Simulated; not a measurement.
Computed with DFT PBE, scalar-relativistic, plane waves, PAW. Cutoff 420 eV, Γ-centred meshes of about 0.25 Å⁻¹ or finer for metals and 0.3 Å⁻¹ for insulators (2π included), Gaussian smearing. No spin polarisation.

These are static total energies at zero pressure.

Compare these two cells of Zr6GeRu, each relaxed at this level.

A.

```xyz
8
Lattice="4.1811 0.0000 0.0000 0.0000 4.1811 0.0000 0.0000 0.0000 9.2527" Properties=species:S:1:pos:R:3 pbc="T T T"
Zr    2.0906    2.0906    0.0000
Zr    2.0906    2.0906    4.6264
Zr    2.0906    0.0000    2.3457
Zr    2.0906    0.0000    6.9070
Zr    0.0000    2.0906    2.3457
Zr    0.0000    2.0906    6.9070
Ge    0.0000    0.0000    4.6264
Ru    0.0000    0.0000    0.0000
```

B.

```xyz
8
Lattice="4.1052 0.0000 0.0000 0.0000 4.1052 0.0000 0.0000 0.0000 9.6397" Properties=species:S:1:pos:R:3 pbc="T T T"
Zr    2.0526    2.0526    0.0000
Zr    0.0000    0.0000    4.8198
Zr    0.0000    2.0526    2.4783
Zr    2.0526    0.0000    7.1614
Zr    2.0526    0.0000    2.4783
Zr    0.0000    2.0526    7.1614
Ge    2.0526    2.0526    4.8198
Ru    0.0000    0.0000    0.0000
```

Problem. Which arrangement of the elements on these sites is preferred, and by what margin?

Solution. They are level within the accuracy (under 1 meV/atom apart). The two share one framework of sites and differ in which element sits where. A has space group P4/mmm (No. 123), 20.2 Å³/atom and no gap on its mesh; B has space group P4/mmm (No. 123), 20.3 Å³/atom and no gap. Counting Ru or Zr atoms around Ge (for each partner element, those within 1.25 times its shortest distance or 1.15 times the sum of covalent radii, where it is the nearest in units of that sum or under 1.3), A and B both have Ge 12. In A, around Zr on a site of symmetry 4/mmm lie 4 Ru at 2.96 Å and 8 Zr at 3.14 Å; around Ge lie 12 Zr at 2.96–3.09 Å; around Ru lie 4 Zr at 2.96 Å and 8 Zr at 3.14 Å; 2 more sites not described. In B, around Zr on a site of symmetry 4/mmm lie 4 Ru at 2.90 Å and 8 Zr at 3.22 Å; Ge is surrounded by 4 Zr at 2.90 Å and 8 Zr at 3.11 Å; Ru is surrounded by 4 Zr at 2.90 Å and 8 Zr at 3.22 Å; 2 more sites not described. Both come from trial cells of a structure search, whose lowest cell (P4/mmm, 20.5 Å³/atom) lies 89 meV/atom below the lower of the two.

The k mesh leaves some 4 meV/atom of noise in the energy of each metallic cell. Trial moments fell under 0.15 μB along the way in P4/mmm; another start might hold them. Cells relaxed within their symmetry can be saddle points.

Wall-clock times with 8 atoms in the input, where recorded: PBE single point (2 runs), 33 to 38 s each; PBE cell relaxation (3 runs), 1.7 to 3.7 min each. They ran on one thread of Intel Xeon at 2.7 GHz. Launch command: `dft run input.yaml --threads 1 --pin off --max-ram 2560MiB --backend cpu --events-out ev --progress --plain --runs-dir out`. This isn't a like-for-like benchmark. The hosts were shared with other jobs. The program was a development build.
